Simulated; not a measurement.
# What DFT gives for YN

```
CELL_PARAMETERS angstrom
-0.03950 2.57936 2.57142
2.47994 -0.01278 2.54470
2.46634 2.53903 0.00082
ATOMIC_POSITIONS crystal
N 0.96708 0.94557 0.99979
Y 0.52892 0.56992 0.48692
```

Method: r2SCAN, no spin polarisation; PAW, plane waves to 500 eV, 6×6×6 Γ-centred mesh, fermi-dirac occupations (width 0.1 eV), atoms fixed.

(1) What is the band gap?

(2) Which orbitals make up the band edges?

(3) Give the Bader charges.

(4) Which atom feels the largest force, and which way?

(5) What do density and ELF say about some of the short contacts?

(6) What does the stress say?

Origin: a known structure type with other elements, at an estimated volume, so it need not be a known compound. Caveats: atoms or cell far from equilibrium.

Results:

(1) The gap is 2.58 eV, direct at the points sampled.

(2) Within 0.7 eV of the edges, the states project mainly on N p (80 %) and Y d (16 %) below the gap and on Y d (81 %) and N p (16 %) above it.

(3) Bader charges in e: Y +1.95, N -1.95. In the mean Y gives up most and N takes most.

(4) The largest is on Y2 (and as large on other atoms): 2.18 eV/Å, components (-0.68, 0.04, -2.07). It makes 154° with the line to a nearest neighbour, N1 at 2.10 Å, pointing away from it.

(5) N–Y at 2.10 Å: least valence density 0.69 e/Å³ and ELF 0.27 there. These are pseudo-fields; inside the PAW spheres they differ from the all-electron ones.

(6) The pressure is -3.0 GPa (compression positive), so with the atoms held at these fractions the cell would first shrink; the forces are large, so a full relaxation may end otherwise. The principal stresses -14.2, -3.7, 9.0 GPa differ, so its shape would change too.

Timing: the run behind this (2 atoms in its input) needed 25 s of wall time on one thread (processor not recorded). The program was a development build.
